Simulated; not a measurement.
# LuSe (CsCl type): a single-point run

The task is a single-point run on LuSe (CsCl type). The structure is shown as the input types it.

Program: an electronic-structure code. Level of theory: Kohn-Sham DFT, with the functional, basis and potentials that each input names. These are calculated values, not measurements.

### Step 1. The structure to begin with

The structure is cubic, space group Pm-3m (No. 221). The conventional cell has a = 3.489 Å, b = 3.489 Å, c = 3.489 Å, α = 90.00°, β = 90.00°, γ = 90.00°. Lu (site symmetry m-3m) has 8 Se at 3.02 Å as nearest neighbours. Around Se (site symmetry m-3m) lie 8 Lu at 3.02 Å.

Coordinates:

```cif
data_structure
_symmetry_space_group_name_H-M 'Pm-3m'
_symmetry_Int_Tables_number 221
_cell_length_a 3.4893
_cell_length_b 3.4893
_cell_length_c 3.4893
_cell_angle_alpha 90.000
_cell_angle_beta 90.000
_cell_angle_gamma 90.000
_cell_volume 42.48
loop_
_atom_site_label
_atom_site_type_symbol
_atom_site_symmetry_multiplicity
_atom_site_Wyckoff_symbol
_atom_site_fract_x
_atom_site_fract_y
_atom_site_fract_z
_atom_site_occupancy
Lu1 Lu 1 a 0.00000 0.00000 0.00000 1
Se1 Se 1 b 0.50000 0.50000 0.50000 1
```

### Step 2. The run

The input, input.yaml:

```yaml
crystal:
  lattice:
    - [3.4893300141, 0.0, 0.0]
    - [0.0, 3.4893300141, 0.0]
    - [0.0, 0.0, 3.4893300141]
  atoms:
    - { symbol: Lu, position: [0.0, 0.0, 0.0] }
    - { symbol: Se, position: [0.5, 0.5, 0.5] }
basis:
  ecutwfc: 420
  ecutrho_ratio: 4
kpoints:
  mp_grid: { grid: [10, 10, 10] }
hamiltonian:
  xc: pbe
  hubbard: { sites: [{ species: Se, l: p, u_eff: -5.0 }] }
scf:
  occupations: { method: gaussian, width: 0.05 }
  max_iter: 50
output:
  forces: true
  stress: true
```

The run is started by

```
$ dft run input.yaml --threads 2 --pin off --max-ram 2662MiB --backend cpu --events-out ev --progress --plain --runs-dir out
```

Output (excerpt; [...] marks lines left out):

```text
Warning: RAYON_NUM_THREADS=2 ignored (pool sized by the plan → 2); use --threads N
Lu: projections on atomic orbitals take those of the free atom [Kr 4d10] 4f14 5s2 5p6 5d1 6s2, of charge +0.00 (hamiltonian.pseudopotentials.projection_atoms); the dataset's partial waves leave at most 5.1e-5 of an orbital's norm unspanned inside its sphere
Se: projections on atomic orbitals take those of the free atom [Ar] 3d10 4s2 4p4, of charge +0.00 (hamiltonian.pseudopotentials.projection_atoms); the dataset's partial waves leave at most 2.3e-6 of an orbital's norm unspanned inside its sphere
[...]
Pseudopotentials: kind: paw
Pseudopotential: Lu, paw, valence charge 25, recommended cutoff 420 eV (normal), Lu.paw
Pseudopotential: Se, paw, valence charge 16, recommended cutoff 420 eV (normal), Se.paw
Functional definition: PBE
[...]
Crystal: 2 atoms, lattice volume = 42.484 Å³
Basis set: ecut = 420 eV, 799 PW (Γ), exchange–correlation on 48×48×48 points (8 copies of the dense FFT grid, shifted against one another)
Bands: 25, of which v1, the nominal top of the filled ones, is band 21 counted from 1 (20 counted from 0)
Symmetry: 48 space group operations
Space group: Pm-3m (ITA 221), of the structure as read, at distance tolerance 3.5e-5 Å
k-points: 56 of 1000
[...]
SCF iter   1: F=—  HF=-20210.662639 eV  |F-HF|=—  |Δ(HF+E_count)|=         —  Δρ=1.19e-1  dr2=1.27e1  ethr=3.10e-3  ⟨swp⟩=5.0  Hψ=6309  notcnv=0
[...]
SCF iter  10: F=-20207.000286 eV  HF=-20207.000286 eV  |F-HF|=4.12e-9  |Δ(HF+E_count)|=   6.08e-8  Δρ=2.78e-6  dr2=4.15e-9  ethr=2.44e-10  ⟨swp⟩=10.0  Hψ=9767  notcnv=0
[...]
SCF converged after 10 iterations
Free energy (F): -20207.000286 eV
[...]
E sigma→0 (E₀):  -20206.998466 eV
Entropy (-TS):   -0.003641 eV (-1.821 meV/atom)
Fermi energy:    16.240652 eV
[...]
--- Forces (eV/Å), atoms counted from 1 ---
  atom   1  Lu    -0.00000000    -0.00000000     0.00000000
  atom   2  Se     0.00000000     0.00000000     0.00000000
[...]
--- Stress (GPa, compression-positive) ---
       -1.773259       0.000000       0.000000
        0.000000      -1.773259       0.000000
        0.000000       0.000000      -1.773259
  P = ⅓ Tr σ = -1.7733 GPa (-17.733 kbar)
Occupation matrices written to <dir>
```

It took 4.2 s on 2 threads of Arm Neoverse V1, shared host; peak memory 0.39 GiB.

### Step 3. A second look at the input

This run ends as converged. Convergence says nothing about whether the input makes sense.

In the input, hamiltonian.hubbard.sites is [{species: Se, l: p, u_eff: -5.0}]. The Hubbard parameter is far from any physical value.

The test: delete hamiltonian.hubbard.sites.

### Step 4. Second run, to compare

Other changes include scf.max_iter, output requests.

input.yaml: that of step 2 with these lines changed.

```diff
@@ -15,6 +15,4 @@
   xc: pbe
-  hubbard: { sites: [{ species: Se, l: p, u_eff: -5.0 }] }
 scf:
   occupations: { method: gaussian, width: 0.05 }
-  max_iter: 50
 output:
@@ -22 +20,2 @@
   stress: true
+  eigenvalues: true
```

The run is started by

```
$ dft run input.yaml --threads 2 --pin off --max-ram 2662MiB --backend cpu --events-out ev --progress --plain --runs-dir out
```

Excerpt of the output:

```text
[...]
Basis set: ecut = 420 eV, 799 PW (Γ), exchange–correlation on 48×48×48 points (8 copies of the dense FFT grid, shifted against one another)
[...]
k-points: 56 of 1000
[...]
SCF iter   1: F=—  HF=-20204.083973 eV  |F-HF|=—  |Δ(HF+E_count)|=         —  Δρ=3.14e-3  dr2=6.41e-3  ethr=1.77e-3  ⟨swp⟩=5.2  Hψ=6621  notcnv=0
preconditioner: auto → Kerker (q_TF=auto, 2.712 Å⁻¹)  [metal: Δε(μ)=0.027 eV  Ē_g=13.246 eV  σ=0.050 eV  W_gap=0.29  n_scr=18 (ndim 8)  ℏωp=30.7 eV  f_vac=0.000  D(μ)=1.99/eV (n_scr^D=18)]
SCF iter   2: F=—  HF=-20204.080544 eV  |F-HF|=—  |Δ(HF+E_count)|=   3.43e-3  Δρ=2.04e-3  dr2=2.72e-3  ethr=1.56e-5  ⟨swp⟩=2.2  Hψ=3080  notcnv=0  defer=2
[...]
SCF iter   7: F=—  HF=-20204.080304 eV  |F-HF|=—  |Δ(HF+E_count)|=   4.48e-7  Δρ=1.09e-5  dr2=3.88e-8  ethr=2.44e-10  ⟨swp⟩=9.3  Hψ=8989  notcnv=0
SCF iter   8: F=-20204.080304 eV  HF=-20204.080304 eV  |F-HF|=7.27e-8  |Δ(HF+E_count)|=   1.40e-7  Δρ=4.76e-6  dr2=7.50e-9  ethr=9.48e-11  ⟨swp⟩=6.6  Hψ=7242  notcnv=0
[...]
SCF converged after 8 iterations
Free energy (F): -20204.080304 eV
[...]
E sigma→0 (E₀):  -20204.079035 eV
[...]
Fermi energy:    16.033937 eV
[...]
  P = ⅓ Tr σ = -0.0544 GPa (-0.544 kbar)
[...]
```

Wall time 2.7 s (2 threads of Arm Neoverse V1, shared host); peak memory 0.36 GiB.

```csv
run,ending,energy change,pressure (GPa),gap (eV),force (eV/Å),cycles,time
first try,converged,-1.46 eV/atom (U changed: no physical gain or loss),-1.8,0.00,0.00,10,4.2 s
second try,converged,0,-0.1,0.00,0.00,8,2.7 s
```

### Step 5. Summary of results

| quantity | value |
| --- | --- |
| first try | converged, 10 SCF cycles |
| fault in the input | unphysical U |
| second try | converged, 8 SCF cycles |
| energy (zero set by the potentials) | -20204.0803 eV |
| pressure | -0.05 GPa |
| gap on the mesh | none (metal on this mesh) |
| largest force | 0.000 eV/Å |

What this shows: Both runs converge, but their results differ; on mending, the pressure goes from -1.8 to -0.1 GPa. Only the second answers the question as it was meant.
